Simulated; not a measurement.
These are results of DFT PBE, scalar-relativistic, plane waves, PAW, not measurements. All cells share a 420 eV cutoff and Γ-centred k meshes spaced at most about 0.3 Å⁻¹ (about 0.25 or finer for metals, 2π included). Collinear spin in cells that started with moments and kept them past the coarse steps, no spin elsewhere.

Temperature and zero-point effects are left out.

Compare these two cells of Mg2NiS3, each relaxed at this level.

A. (no spin)

Space group I4/mmm (No. 139). a = 3.618 Å, b = 3.618 Å, c = 14.958 Å, α = 90.00°, β = 90.00°, γ = 90.00°
```
atom  site  symmetry       x       y       z
  Mg    4e       4mm  0.5000  0.5000  0.3353
  Ni    2b     4/mmm  0.5000  0.5000  0.0000
   S    2a     4/mmm  0.0000  0.0000  0.0000
   S    4e       4mm  0.5000  0.5000  0.1576
```

B. (site moments Ni 1.3; S 0.2 (×2) μB)

Space group P-3m1 (No. 164). a = 3.626 Å, b = 3.626 Å, c = 8.758 Å, α = 90.00°, β = 90.00°, γ = 120.00°
```
atom  site  symmetry       x       y       z
  Mg    2d       3m.  0.6667  0.3333  0.8261
  Ni    1b      -3m.  0.0000  0.0000  0.5000
   S    1a      -3m.  0.0000  0.0000  0.0000
   S    2d       3m.  0.6667  0.3333  0.3514
```

Task: Which is lower in energy, and by how much?

Result: They are level within the accuracy (under 1 meV/atom apart). A has Mg and Ni ordered on rock salt sites, space group I4/mmm (No. 139), 16.3 Å³/atom and no gap on its mesh; B has Mg and Ni ordered on rock salt sites, space group P-3m1 (No. 164), 16.6 Å³/atom and a gap of 0.20 eV. Counting S atoms around Mg and Ni (those within 1.25 times the shortest such distance or 1.15 times the sum of covalent radii), A and B both have Mg 6, Ni 6. Their magnetic states differ too. Both come from invented guesses.

The k mesh leaves some 4 meV/atom of noise in the energy of each metallic cell. Kohn–Sham gaps at this level usually fall short of measured ones. No Hubbard U is applied to the 3d shell of Ni. The magnetic state reached may not be the lowest. Trial moments died out on the coarse mesh in I4/mmm; another magnetic start might hold. Cells relaxed within their symmetry can be saddle points. Some structure types and database cells were kept out of the candidates from the start, so a known form may be missing.

Wall-clock times with 6 atoms in the input, where recorded: PBE single point, 15 s; PBE cell relaxation (2 runs), 72 s to 2.9 min each. They ran on one thread of Intel Xeon Platinum 8488C (Sapphire Rapids). Launch command: `dft run input.yaml --threads 1 --pin off --max-ram 2560MiB --backend cpu --events-out ev --progress --plain --runs-dir out`. This isn't a like-for-like benchmark. The hosts were shared, and the program was a development build.
